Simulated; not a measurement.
# Ga4AsN3 (P-4m2)

Theory: DFT PBE, scalar-relativistic, plane waves, PAW.

Plane waves to 420 eV, a k mesh through Γ of 12×12×4 on the computed 8-atom cell and Gaussian smearing (0.10 eV); no spin polarisation.

The structure is relaxed at this level of theory with its symmetry kept, and needn't be the ground state of this composition.

```cif
data_structure
_symmetry_space_group_name_H-M 'P-4m2'
_symmetry_Int_Tables_number 115
_cell_length_a 3.4240
_cell_length_b 3.4240
_cell_length_c 9.7057
_cell_angle_alpha 90.000
_cell_angle_beta 90.000
_cell_angle_gamma 90.000
_cell_volume 113.79
loop_
_atom_site_label
_atom_site_type_symbol
_atom_site_symmetry_multiplicity
_atom_site_Wyckoff_symbol
_atom_site_fract_x
_atom_site_fract_y
_atom_site_fract_z
_atom_site_occupancy
Ga1 Ga 2 g 0.50000 0.00000 0.89093 1
Ga2 Ga 2 g 0.50000 0.00000 0.32989 1
As1 As 1 d 0.00000 0.00000 0.50000 1
N1 N 1 a 0.00000 0.00000 0.00000 1
N2 N 2 f 0.50000 0.50000 0.21862 1
```

Task: Formation energy from the elements' standard states (uncorrected)?

Result: -0.194 eV/atom.

Task: Kohn–Sham band gap?

Result: none (metal).

Task: Density of states at the Fermi level?

Result: 0.8 states/eV per cell.

Task: Orbital (Löwdin) character within 0.5 eV of the Fermi level?

Result: As 4p 50 %, Ga 4p 21 %, N 2p 11 %, Ga 4s 8 %.

Task: Bader charge by site (e)?

Result: Ga (2 in the cell) 1.50, Ga (2 in the cell) 1.11, As (1 in the cell) -0.76, N (1 in the cell) -1.51, N (2 in the cell) -1.48.

The cell was found from a structure generator's guess, not taken from experiment. Löwdin shares on free-atom orbitals overweight diffuse shells.

Wall time of the runs with 8 atoms in the input, where recorded: PBE cell relaxation, 4.9 min; PBE single point, 5.7 min. They ran on one thread of Arm Neoverse V1. Launch command: `dft run input.yaml --threads 1 --pin off --max-ram 2560MiB --backend cpu --events-out ev --progress --plain --runs-dir out`. This isn't a like-for-like benchmark. The hosts were shared, so the times are rough. The program was a development build.
